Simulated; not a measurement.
MgHgO2 (ordering on zincblende): the band gap by level of theory

All numbers come from an electronic-structure code. Values at 0 K without nuclear motion; no magnetic order is allowed, and the phase may be a hypothetical one.

The cell is MgHgO2 as one 4-atom ordering (R3m) on the zincblende lattice; cell and atoms were relaxed with r2SCAN. The symmetry is R3m (No. 160, trigonal); a = 3.364 Å, c = 17.572 Å in the conventional setting, 14.35 Å³ an atom. Around Mg lie 4 O at 1.93–2.02 Å; around Hg lie 4 O at 2.21–2.26 Å; around O lie 3 Mg at 2.02 Å and 1 Hg at 2.21 Å; around O lie 1 Mg at 1.93 Å and 3 Hg at 2.26 Å.

```
CELL_PARAMETERS angstrom
1.68192 0.97105 5.85723
-1.68192 0.97105 5.85723
0.00000 -1.94211 5.85723
ATOMIC_POSITIONS crystal
Mg 0.00087 0.00087 0.00087
Hg 0.49191 0.49191 0.49191
O 0.36626 0.36626 0.36626
O 0.89096 0.89096 0.89096
```

Relaxed lattice by functional, symmetry kept:
```csv
functional,k mesh,a (Å),c (Å),volume (Å³/atom)
PBE,8×8×8,3.419,17.678,14.92
r2SCAN,8×8×8,3.364,17.572,14.35
```

Band edges at fixed r2SCAN geometry:
```
  level  k mesh  gap (eV)      kind           edges  least direct gap (eV)       rough cost
    PBE   8×8×8         0         –               –                      –  14 core-seconds
PBE+SOC   8×8×8      0.03  indirect  Γ–T (0.25) → Γ                   0.07  60 core-seconds
 r2SCAN   8×8×8      0.08    direct               Γ                   0.08  28 core-seconds
  HSE06   6×6×6      0.94    direct               Γ                   0.94   6 core-minutes
```
All runs use a smearing of 0.02 eV.
Wave cutoffs: 420 eV, 500 eV (r2SCAN). Gaps under 0.1 eV (PBE+SOC, r2SCAN) can't be told from a closed one: the bands may be in normal order or already inverted, which a gap's size doesn't show.
Costs come from shared machines and give only the order; PBE's includes the band path. The runs had 2 threads of Arm Neoverse V1, on a shared host.

HSE06 gives a direct gap of 0.94 eV at Γ. PBE+SOC gives an indirect gap of 0.03 eV, from Γ–T (0.25 of the way from Γ) to Γ; the least direct gap is 0.07 eV at Γ. (With 0.02 eV of smearing so small a gap leaves both edges partly filled, and it could close between the points sampled.) With so small a gap spin-orbit coupling can invert the bands, which the size of the gap doesn't show: the edges may have crossed and parted again.

Direct and least gap lie within 0.04 eV at some levels, so the kind of gap isn't settled.

Only the levels marked +SOC include spin-orbit coupling.
